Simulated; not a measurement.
HfGe3O8 on the sites of tetragonal HfO2 (relaxed group Pmm2) (it has left that coordination) was relaxed with 3 functionals in a plane-wave code, cell and atoms free, the symmetry of the start kept (meshes: PBE 8×4×6, r2SCAN 6×4×4, PBEsol 6×4×4). Simulation only: spin-unpolarised, and no claim that this is the phase found in nature.

The PBE result:
```cif
data_structure
_symmetry_space_group_name_H-M 'Pmm2'
_symmetry_Int_Tables_number 25
_cell_length_a 3.7040
_cell_length_b 6.0727
_cell_length_c 6.3370
_cell_angle_alpha 90.000
_cell_angle_beta 90.000
_cell_angle_gamma 90.000
_cell_volume 142.54
loop_
_atom_site_label
_atom_site_type_symbol
_atom_site_symmetry_multiplicity
_atom_site_Wyckoff_symbol
_atom_site_fract_x
_atom_site_fract_y
_atom_site_fract_z
_atom_site_occupancy
Ge1 Ge 2 h 0.50000 0.24669 0.56537 1
Ge2 Ge 1 a 0.00000 0.00000 0.92564 1
O1 O 1 c 0.50000 0.00000 0.40745 1
O2 O 2 g 0.00000 0.22535 0.10335 1
O3 O 2 g 0.00000 0.24277 0.66886 1
O4 O 1 c 0.50000 0.00000 0.82341 1
Hf1 Hf 1 b 0.00000 0.50000 0.94723 1
O5 O 1 d 0.50000 0.50000 0.40692 1
O6 O 1 d 0.50000 0.50000 0.81417 1
```

Space group Pmm2 (No. 25), orthorhombic; a = 3.704 Å, b = 6.073 Å, c = 6.337 Å in the conventional setting, 11.88 Å³ an atom. Ge has 6 O at 1.80–2.22 Å; Ge has 6 O at 1.77–2.20 Å; O has 2 Ge at 1.80 Å; O has 1 Ge at 1.77 Å and 1 Hf at 1.94 Å; O has 3 Ge at 1.96–2.20 Å and 1 Hf at 2.36 Å; O has 4 Ge at 1.96–2.22 Å; Hf has 6 O at 1.94–2.36 Å; O has 2 Ge at 1.84 Å (further sites aren't listed).

Task: What lattice does PBEsol give?

Result: a = 3.612 Å, b = 6.144 Å, c = 5.637 Å; the volume differs by -12.2 % from PBE's. Ge has 6 O at 1.78–2.22 Å; Ge has 6 O at 1.75–2.19 Å; O has 2 Ge at 1.78 Å (further sites aren't listed).

Task: How does the cell change with r2SCAN?

Result: a = 3.559 Å, b = 6.175 Å, c = 5.695 Å; the volume differs by -12.2 % from PBE's. Ge is surrounded by 6 O at 1.77–2.28 Å; Ge is surrounded by 6 O at 1.74–2.25 Å; O is surrounded by 2 Ge at 1.77 Å (further sites aren't listed).

Task: Held at the r2SCAN cell, what mean stress does PBE find, and does its sign point to its own minimum?

Result: Yes. PBE +8.62 GPa, and its relaxed volume is +13.9 % from r2SCAN's. Compression counts positive, so a positive stress asks for a larger cell.

Wall time of the runs with 12 atoms in the input: PBE band structure, 16 s; r2SCAN relaxation, 48 s; PBEsol relaxation, 69 s; PBE relaxation, 4.5 min. They ran on one NVIDIA H100 GPU, with 2 threads of AMD EPYC 7R13 (Zen 3). This isn't a like-for-like benchmark. The hosts were shared, so the times are rough. The program was a development build.
